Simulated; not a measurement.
Input

```yaml
crystal:
  lattice:
    - [2.5126292021, 0.0, 0.0]
    - [-1.2563146011, 2.1760007193, 0.0]
    - [0.0, 0.0, 8.2233462377]
  atoms:
    - { symbol: Ni, position: [0.0, 1.0, 1.0], spin: 0.715 }
    - { symbol: Ni, position: [0.0, 1.0, 0.5], spin: 0.715 }
    - { symbol: Ni, position: [0.3333333333, 0.6666666667, 0.25], spin: 0.724 }
    - { symbol: Ni, position: [0.6666666667, 0.3333333333, 0.75], spin: 0.724 }
hamiltonian:
  xc: rpbe
  pseudopotentials:
    kind: paw
    paw:
      Ni: "pseudopotentials/Ni.paw"
basis:
  ecutwfc: 420
  fft_grid_basis: typed
kpoints:
  mp_grid: { grid: [19, 19, 5], shift: [0, 0, 0] }
magnetization:
  spin_polarized: true
scf:
  occupations: { method: fermi_dirac, width: 0.05 }
output:
  write_density: true
  write_potential: true
  elf: true
  volumetric_format: npy
```

Terminal output

```
Engine: dft, aarch64-unknown-linux-gnu
Pseudopotentials: kind: paw
Pseudopotential: Ni, paw, valence charge 18, recommended cutoff 420 eV (normal) 
Functional definition: RPBE
  parameter kappa = 0.804
  parameter beta = 0.06672455060314922
  exchange = rpbe_x(kappa = kappa, mu = beta*pi^2/3)
  correlation = pbe_c(beta = beta)
Crystal: 4 atoms, lattice volume = 44.961 Å³
Basis set: ecut = 420 eV, 885 PW (Γ)
Bands: 45, of which v1, the nominal top of the filled ones, is band 36 counted from 1 (35 counted from 0)
Symmetry: 24 space group operations
Space group: P63/mmc (ITA 194), of the structure as read, at distance tolerance 3.6e-5 Å
Magnetic group: BNS 194.263 (UNI 1493), of the structure as read, at distance tolerance 3.6e-5 Å
k-points: 120 of 1805
Non-local potential: Ni, projectors of the file, l = 0: 3, l = 1: 2, l = 2: 3, l = 3: 1
PAW form: soft (Blöchl's): semilocal exchange-correlation on the pseudo side does not see the compensation charge
PAW frozen core: Ni, regenerated for the run's functional, and the local potential with it (the file was generated under x = pbe(κ = 0.804, μ = 0.2195149727645171), c = pbe(β = 0.06672455060314922))
PAW one-centre angular grid: Ni, 590 points (default); XC on 64 Gauss nodes
Initial density: superposition of atomic densities (chi_scale 0.1, normalization cell)
Starting moments: Σ|m| = 2.878 μB on 4 of 4 sites
Initial wavefunctions: pseudopotential atomic-orbital guess
Functional: x = rpbe, c = pbe(β = 0.06672455060314922)
iter 1 solved again at ethr=1.73e-3 eV; its pass at ethr=3.10e-3 eV (dr2=1.24e0 eV) is discarded
SCF iter   1: F=—  HF=-23375.713362 eV  |F-HF|=—  |Δ(HF+E_count)|=         —  Δρ=7.44e-2 (↑1.53e-2 ↓7.44e-2)  dr2=1.24e0  dr2_m=7.45e-1  M=3.434 μB ∫|m|=3.636 μB  β_m=0.30  ethr=1.73e-3  ⟨swp⟩=1.4  Hψ=47363  notcnv=0
Mixer restart at iter 1: flushing history
spin=Collinear: Kerker preconditioning applied to the charge; magnetization (m = ρ↑ − ρ↓) channel mixes plain (no charge-response kernel on spin).
SCF iter   2: F=—  HF=-23375.826658 eV  |F-HF|=—  |Δ(HF+E_count)|=   1.13e-1  Δρ=2.99e-2 (↑2.99e-2 ↓1.73e-2)  dr2=6.35e-2  dr2_m=1.84e-1  M=3.142 μB ∫|m|=3.402 μB  β_m=0.34  ethr=1.73e-3  ⟨swp⟩=2.1  Hψ=16545  notcnv=0
SCF iter   3: F=—  HF=-23377.085978 eV  |F-HF|=—  |Δ(HF+E_count)|=    1.26e0  Δρ=2.20e-2 (↑2.20e-2 ↓8.11e-3)  dr2=1.13e-1  dr2_m=4.33e-2  M=3.002 μB ∫|m|=3.307 μB  β_m=0.61  ethr=8.82e-5  ⟨swp⟩=2.5  Hψ=19888  notcnv=0  defer=270
SCF iter   4: F=—  HF=-23378.728495 eV  |F-HF|=—  |Δ(HF+E_count)|=    1.64e0  Δρ=2.15e-2 (↑1.30e-2 ↓2.15e-2)  dr2=3.13e-1  dr2_m=1.06e-2  M=2.744 μB ∫|m|=3.130 μB  β_m=0.81  ethr=8.82e-5  ⟨swp⟩=2.8  Hψ=20460  notcnv=0  defer=281
SCF iter   5: F=—  HF=-23378.929019 eV  |F-HF|=—  |Δ(HF+E_count)|=   2.01e-1  Δρ=3.29e-3 (↑3.29e-3 ↓2.94e-3)  dr2=4.95e-3  dr2_m=1.63e-3  M=2.643 μB ∫|m|=3.063 μB  β_m=0.83  ethr=8.82e-5  ⟨swp⟩=2.8  Hψ=22221  notcnv=0  defer=469
SCF iter   6: F=—  HF=-23378.928102 eV  |F-HF|=—  |Δ(HF+E_count)|=   9.17e-4  Δρ=5.03e-3 (↑2.24e-3 ↓5.03e-3)  dr2=1.54e-2  dr2_m=1.04e-3  M=2.659 μB ∫|m|=3.076 μB  β_m=0.83  ethr=6.87e-6  ⟨swp⟩=2.0  Hψ=22123  notcnv=0  defer=482
SCF iter   7: F=—  HF=-23378.926804 eV  |F-HF|=—  |Δ(HF+E_count)|=   1.30e-3  Δρ=2.76e-3 (↑1.65e-3 ↓2.76e-3)  dr2=5.48e-3  dr2_m=1.89e-4  M=2.661 μB ∫|m|=3.079 μB  β_m=0.87  ethr=6.87e-6  ⟨swp⟩=2.0  Hψ=16911  notcnv=0  defer=482
SCF iter   8: F=—  HF=-23378.930189 eV  |F-HF|=—  |Δ(HF+E_count)|=   3.39e-3  Δρ=1.61e-4 (↑1.61e-4 ↓1.41e-4)  dr2=2.25e-5  dr2_m=5.27e-7  M=2.645 μB ∫|m|=3.069 μB  β_m=0.93  ethr=6.87e-6  ⟨swp⟩=2.0  Hψ=17000  notcnv=0  defer=477
SCF iter   9: F=—  HF=-23378.930213 eV  |F-HF|=—  |Δ(HF+E_count)|=   2.38e-5  Δρ=1.05e-4 (↑4.07e-5 ↓1.05e-4)  dr2=7.13e-6  dr2_m=5.51e-7  M=2.646 μB ∫|m|=3.069 μB  β_m=0.93  ethr=3.13e-8  ⟨swp⟩=2.2  Hψ=17908  notcnv=0  defer=477
SCF iter  10: F=—  HF=-23378.930213 eV  |F-HF|=—  |Δ(HF+E_count)|=   4.19e-7  Δρ=4.82e-5 (↑1.85e-5 ↓4.82e-5)  dr2=1.06e-6  dr2_m=1.45e-7  M=2.646 μB ∫|m|=3.069 μB  β_m=0.97  ethr=9.90e-9  ⟨swp⟩=1.6  Hψ=12090  notcnv=0  defer=477
SCF iter  11: F=—  HF=-23378.930213 eV  |F-HF|=—  |Δ(HF+E_count)|=   5.97e-7  Δρ=4.52e-5 (↑1.21e-5 ↓4.52e-5)  dr2=1.04e-6  dr2_m=1.25e-7  M=2.646 μB ∫|m|=3.070 μB  β_m=0.98  ethr=1.47e-9  ⟨swp⟩=2.1  Hψ=14071  notcnv=0  defer=477
SCF iter  12: F=—  HF=-23378.930213 eV  |F-HF|=—  |Δ(HF+E_count)|=   1.57e-8  Δρ=1.44e-5 (↑8.37e-6 ↓1.44e-5)  dr2=1.51e-7  dr2_m=4.66e-9  M=2.646 μB ∫|m|=3.070 μB  β_m=0.82  ethr=1.44e-9  ⟨swp⟩=2.0  Hψ=15046  notcnv=0  defer=477
SCF iter  13: F=-23378.930213 eV  HF=-23378.930213 eV  |F-HF|=8.78e-8  |Δ(HF+E_count)|=   1.73e-8  Δρ=1.34e-5 (↑3.43e-6 ↓1.34e-5)  dr2=9.97e-8  dr2_m=1.09e-8  M=2.646 μB ∫|m|=3.070 μB  ethr=1.39e-10  ⟨swp⟩=6.4  Hψ=36410  notcnv=0
SCF 1 converged in 13 iterations: F = -23378.930213 eV  dr2 = 9.97e-8
SCF converged after 13 iterations
Magnetization: 2.6458 μB (37.3229 up, 34.6771 down)
Absolute magnetization: 3.0729 μB (∫|ρ↑−ρ↓|, with the PAW one-centre terms)
Spin contamination: 0.0369 ħ² per cell (⟨S²⟩ above its minimum at these occupations)
Per-site moments (μB) at R_I (Å): [(0.7016418699262602, 1.0364595458640533), (0.7016418699262602, 1.0364595458640533), (0.7102944615817405, 1.0364595458640533), (0.7102944615817404, 1.0364595458640533)]
Free energy (F): -23378.930213 eV
Harris-Foulkes:  -23378.930213 eV  (|F-HF|=8.78e-8)
Internal energy: -23378.868910 eV  (E = F + TS)
E sigma→0 (E₀):  -23378.899562 eV
Entropy (-TS):   -0.061304 eV (-15.326 meV/atom)
Fermi energy:    17.617771 eV
--- Per-component energies (eV) ---
  E_band       = -1177.266195
  E_kinetic    = 1124.895520
  E_local      = -13965.491636  (includes V_loc(G=0)·N_el)
  E_nonlocal   = 2543.459914
  E_hartree    = 5828.511453
  E_xc         = -337.879439
  E_vxc        = -435.081254  (∫ρ·V_xc dr)
  E_paw        = -6541.262035  (= ΣΔE_a)
  E_vpaw       = -2102.090228  (= ΣTr[D̂ρ^β])
  E_aug_tail   = 0.002057  (compensation charges beyond the density's cutoff)
  E_ewald      = -12030.927363
  E_core_change = -0.177381  (= ΣΔE_core)
  E_smearing   = -0.061304  (= −TS)
  E_closure    = 0.000000  (closes the sum)
  Σ components = -23378.930213   (vs F -23378.930213, Δ=0.00e0)
--- Band table (eV; the first three rows and the last of 240) ---
  k-point 0 ↑: bands = ["-86.1953", "-86.1884", "-86.1665", "-86.1596", "-46.5733", "-46.4957", "-46.4570", "-46.4201", "-46.4201", "-46.4111", "-46.4111", "-46.3987", "-46.3987", "-46.3897", "-46.3897", "-46.3785", "8.7127", "10.8905", "10.8952", "12.8631", "14.8628", "14.9291", "15.1901", "15.2051", "15.2051", "15.2131", "15.2131", "15.4129", "15.4129", "15.4435", "15.4435", "16.1347", "16.1347", "16.3838", "16.3838", "16.5935", "16.5935", "16.9076", "16.9076", "17.2457", "22.9453", "31.5411", "31.5542", "39.4922", "40.1493"]
  k-point 1 ↑: bands = ["-86.1948", "-86.1892", "-86.1657", "-86.1601", "-46.5688", "-46.5116", "-46.4410", "-46.4194", "-46.4194", "-46.4124", "-46.4124", "-46.3974", "-46.3974", "-46.3903", "-46.3903", "-46.3831", "8.8081", "10.1661", "11.6449", "12.8203", "14.9178", "15.0083", "15.1672", "15.2228", "15.2228", "15.2274", "15.2274", "15.3909", "15.3909", "15.4180", "15.4180", "16.1607", "16.1607", "16.3566", "16.3566", "16.6343", "16.6343", "16.8469", "16.8832", "16.8832", "23.5642", "29.1906", "34.0183", "39.5482", "40.0147"]
  k-point 2 ↑: bands = ["-86.1933", "-86.1912", "-86.1637", "-86.1616", "-46.5557", "-46.5356", "-46.4177", "-46.4177", "-46.4168", "-46.4151", "-46.4151", "-46.3964", "-46.3947", "-46.3947", "-46.3921", "-46.3921", "9.0911", "9.5510", "12.2742", "12.6551", "15.0135", "15.1035", "15.2642", "15.2642", "15.2670", "15.2670", "15.3446", "15.3446", "15.3596", "15.3597", "15.3597", "16.0450", "16.2237", "16.2237", "16.2960", "16.2960", "16.7230", "16.7230", "16.8158", "16.8158", "25.0604", "26.9999", "36.5447", "38.9668", "39.7083"]
  k-point 119 ↓: bands = ["-85.2718", "-85.2717", "-85.2600", "-85.2600", "-45.6713", "-45.6691", "-45.6652", "-45.6567", "-45.6387", "-45.6324", "-45.6284", "-45.6211", "-45.5719", "-45.5700", "-45.5625", "-45.5547", "14.4731", "14.4800", "14.5432", "14.5723", "14.7107", "14.7286", "14.7652", "14.8133", "15.5457", "15.5838", "15.6222", "15.6587", "16.5612", "16.5754", "16.9804", "17.0075", "17.5709", "17.6276", "17.7626", "17.7641", "21.6897", "21.9442", "23.0990", "23.1408", "23.5108", "23.8349", "25.8549", "26.2343", "27.5881"]
```

Run time: the run behind this (4 atoms in its input) took 24 s (wall time) on 2 threads (processor not recorded). The program was a development build.
